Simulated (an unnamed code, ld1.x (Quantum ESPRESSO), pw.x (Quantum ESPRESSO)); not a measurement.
## Equation-of-state test of one RRKJ potential (Fe)

* Element: Fe
* Generator: ld1.x (Quantum ESPRESSO) 7.5
* Type: norm-conserving RRKJ (Kleinman–Bylander form)
* Functional: PBEsol
* Relativity: scalar-relativistic
* Frozen core: [Ar]
* Valence charge: 8
* Reference configuration: 3d6 4s2 4p0
* Partial waves: 4s (bound): rc 2.55 bohr; 4p (bound, empty): rc 2.20 bohr; 3d (bound): rc 1.60 bohr; 4f channel at 0.15 Ry: rc 2.00 bohr
* Local potential: the f channel
* Core correction: none
* rho0: 0.02

Atomic tests: cutoffs needed: 70 Ry and 100 Ry (the cutoffs (Ry, on a coarse ladder) from which the occupation-weighted sum of valence levels, in a spherical-Bessel basis at the reference potential, stays within 10 and 1 mRy of its value at 400 Ry); ghost test: ghost state, extra bound levels that the all-electron valence spectrum of the same l lacks: s at -7.0 eV; a true bound ghost makes a file unfit for plane-wave use (spherical-Bessel basis up to 400 Ry, 20 bohr box); configuration tests: 7 of 7 tests not solved or not reliable.

Crystal test: bcc Fe in pw.x 7.5, no spin, 17³ k-points, Fermi–Dirac smearing 0.01 Ry, cutoffs 120/480 Ry. The reference is all-electron LAPW (unnamed code) with the same functional, mesh and smearing; V0 and B0 come from Birch–Murnaghan fits to the pressures at five volumes. Errors are pseudo minus all-electron; Δ is the rms difference of the E(V) curves that follow from these fits, minima aligned, over ±6 % about the mean V0. Mesh and smearing are coarse, so the numbers serve the comparison and aren't converged zero-temperature values; the lattice is a test structure that the element need not adopt. Spin polarisation and strong correlation are left out, which matters for this element.

```csv
V (Å³/atom),P all-electron (GPa),P pseudo (GPa)
9.636,17.18,2.25
9.889,8.13,-6.35
10.143,0.26,-13.81
10.397,-6.58,-20.25
10.650,-12.53,-25.84
```

All-electron: a0 = 2.728 Å (V0 = 10.15 Å³/atom), B0 = 292.0 GPa.

Pseudopotential: mean pressure error (GPa): -14.09; a0 (Å): 2.687; a0 error (%): -1.51; B0 error (%): +16.8; Δ (meV/atom): 31.1. The largest radius (2.55 bohr) exceeds half the bond length (2.23 bohr), so the spheres overlap, which is one possible source of error among others. This is a poor potential for the solid. Note: ghost state, extra bound levels that the all-electron valence spectrum of the same l lacks: s at -7.0 eV. A true bound ghost makes a file unfit for plane-wave use. Atomic configuration tests: 7 of 7 tests not solved or not reliable.

At the middle volume, how do free energy and pressure move when the wave cutoff is lowered (ecutrho kept at four times it)?

| cutoff (Ry) | shift of F (meV/atom) | shift of P (GPa) |
| --- | --- | --- |
| 54 | +2047.3 | -221.53 |
| 72 | +37.0 | -2.31 |
| 96 | +7.9 | -1.28 |

Input at the middle volume:

```
&control
  calculation='scf', prefix='x', pseudo_dir='./', outdir='./tmp', tstress=.true., disk_io='low'
/
&system
  ibrav=0, nat=1, ntyp=1, ecutwfc=120, ecutrho=480, nbnd=11,
  occupations='smearing', smearing='fd', degauss=0.01
/
&electrons
  conv_thr=1e-09, mixing_beta=0.4, electron_maxstep=70
/
ATOMIC_SPECIES
Fe 1.0 Fe.UPF
CELL_PARAMETERS angstrom
  -1.36364758 1.36364758 1.36364758
  1.36364758 -1.36364758 1.36364758
  1.36364758 1.36364758 -1.36364758
ATOMIC_POSITIONS crystal
Fe 0.0000 0.0000 0.0000
K_POINTS automatic
17 17 17 0 0 0
```

```bash
pw.x < Fe.scf.in > Fe.scf.out
```

Lines of the output:

```
Message from routine setup:
     using ibrav=0 with symmetry is DISCOURAGED, use correct ibrav instead
     lattice parameter (alat)  =       4.4634  a.u.
     unit-cell volume          =      68.4484 (a.u.)^3
     number of electrons       =         8.00
     number of Kohn-Sham states=           11
     kinetic-energy cutoff     =     120.0000  Ry
     charge density cutoff     =     480.0000  Ry
     scf convergence threshold =      1.0E-09
     Exchange-correlation= PBESOL
     number of k points=   165  Fermi-Dirac smearing, width (Ry)=  0.0100
     iteration #  1     ecut=   120.00 Ry     beta= 0.40
     total energy              =     -40.80605507 Ry
     estimated scf accuracy    <       0.05081793 Ry
     iteration #  2     ecut=   120.00 Ry     beta= 0.40
     total energy              =     -40.82296777 Ry
     estimated scf accuracy    <       0.14919084 Ry
     iteration #  3     ecut=   120.00 Ry     beta= 0.40
     total energy              =     -40.85270886 Ry
     estimated scf accuracy    <       0.04875655 Ry
     iteration #  4     ecut=   120.00 Ry     beta= 0.40
     total energy              =     -40.80902920 Ry
     estimated scf accuracy    <       0.44131313 Ry
     iteration #  5     ecut=   120.00 Ry     beta= 0.40
     total energy              =     -40.84374563 Ry
     estimated scf accuracy    <       0.03627483 Ry
     iteration #  6     ecut=   120.00 Ry     beta= 0.40
     total energy              =     -40.84117330 Ry
     estimated scf accuracy    <       0.03003209 Ry
     iteration #  7     ecut=   120.00 Ry     beta= 0.40
     total energy              =     -40.84180999 Ry
     estimated scf accuracy    <       0.00101471 Ry
     iteration #  8     ecut=   120.00 Ry     beta= 0.40
     total energy              =     -40.84199149 Ry
     estimated scf accuracy    <       0.01835151 Ry
     [... 2 iterations left out ...]
     iteration # 11     ecut=   120.00 Ry     beta= 0.40
     total energy              =     -40.84219007 Ry
     estimated scf accuracy    <       0.00011170 Ry
     iteration # 12     ecut=   120.00 Ry     beta= 0.40
     total energy              =     -40.84228706 Ry
     estimated scf accuracy    <       0.00154941 Ry
     iteration # 13     ecut=   120.00 Ry     beta= 0.40
     total energy              =     -40.84202602 Ry
     estimated scf accuracy    <       0.00250447 Ry
     iteration # 14     ecut=   120.00 Ry     beta= 0.40
     total energy              =     -40.84213883 Ry
     estimated scf accuracy    <       0.00001367 Ry
     iteration # 15     ecut=   120.00 Ry     beta= 0.40
     total energy              =     -40.84213960 Ry
     estimated scf accuracy    <       0.00000001 Ry
     iteration # 16     ecut=   120.00 Ry     beta= 0.40
     total energy              =     -40.84213960 Ry
     estimated scf accuracy    <       0.00000001 Ry
     iteration # 17     ecut=   120.00 Ry     beta= 0.40
     total energy              =     -40.84213960 Ry
     estimated scf accuracy    <       0.00000002 Ry
     iteration # 18     ecut=   120.00 Ry     beta= 0.40
     the Fermi energy is    16.0831 ev
!    total energy              =     -40.84213960 Ry
     estimated scf accuracy    <          9.9E-10 Ry
     smearing contrib. (-TS)   =      -0.02209117 Ry
     The total energy is F=E-TS. E is the sum of the following terms:
     one-electron contribution =       6.67472353 Ry
     hartree contribution      =       6.05573156 Ry
     xc contribution           =      -8.35878249 Ry
     ewald contribution        =     -45.19172103 Ry
     convergence has been achieved in  18 iterations
          total   stress  (Ry/bohr**3)                   (kbar)     P=     -138.06
```

The run at the middle volume (165 k-points, 18 iterations) took about 40 s on one core of a shared host (Neoverse-V1, 32 threads, 247 GiB, load 9).
